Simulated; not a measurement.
What a change of settings does to a run on NiO

The structure comes from a relaxation in the same program, started in the rocksalt type, and has space group Fm-3m. Whether it is a known phase or the ground state wasn't checked.

First run: DFT, PBE, all-electron LAPW, non-relativistic.

Command: `dft run input.yaml --threads 1 --pin off --max-ram 3072MiB --backend cpu --events-out ev --progress --plain --runs-dir out` The run took about 48 s on 1 thread of a shared machine.

```yaml
crystal:
  lattice:
    - [0.0, 2.1084809203, 2.1084809203]
    - [2.1084809203, 0.0, 2.1084809203]
    - [2.1084809203, 2.1084809203, 0.0]
  atoms:
    - { symbol: Ni, position: [0.0, 0.0, 0.0], spin: 1.5 }
    - { symbol: O, position: [0.5, 0.5, 0.5] }
magnetization:
  spin_polarized: true
kpoints:
  mp_grid: { grid: [16, 16, 16] }
  band_path:
    path:
      - [0.0, 0.0, 0.0]
      - [0.5, 0.0, 0.5]
      - [0.625, 0.25, 0.625]
      - [0.375, 0.375, 0.75]
      - [0.0, 0.0, 0.0]
      - [0.5, 0.5, 0.5]
      - [0.5, 0.25, 0.75]
      - [0.5, 0.0, 0.5]
    npoints: 5
scf:
  occupations: { method: fermi_dirac, width: 0.03 }
hamiltonian:
  xc: pbe
  pseudopotentials:
    kind: all_electron
    lapw: { basis_error: 0.001 }
    relativity: none
output:
  forces: true
  stress: true
  eigenvalues: true
```

Result: converged; pressure 1.41 GPa; moment 1.82 μB; 12 SCF iterations.

Semilocal functionals without U often leave such compounds metallic or with too small a gap, and the real magnetic order may differ.

The input is then changed:

```diff
@@ -5,8 +5,6 @@
     - [2.1084809203, 2.1084809203, 0.0]
   atoms:
-    - { symbol: Ni, position: [0.0, 0.0, 0.0], spin: 1.5 }
+    - { symbol: Ni, position: [0.0, 0.0, 0.0] }
     - { symbol: O, position: [0.5, 0.5, 0.5] }
-magnetization:
-  spin_polarized: true
 kpoints:
   mp_grid: { grid: [16, 16, 16] }
@@ -24,4 +22,5 @@
 scf:
   occupations: { method: fermi_dirac, width: 0.03 }
+  mixing: { algorithm: msr1, beta: 0.7 }
 hamiltonian:
   xc: pbe
```

(1) Predict the outcome of the changed run.

## Answers

(1) It converged; pressure -6.19 GPa; no gap on the k mesh; 8 SCF iterations.
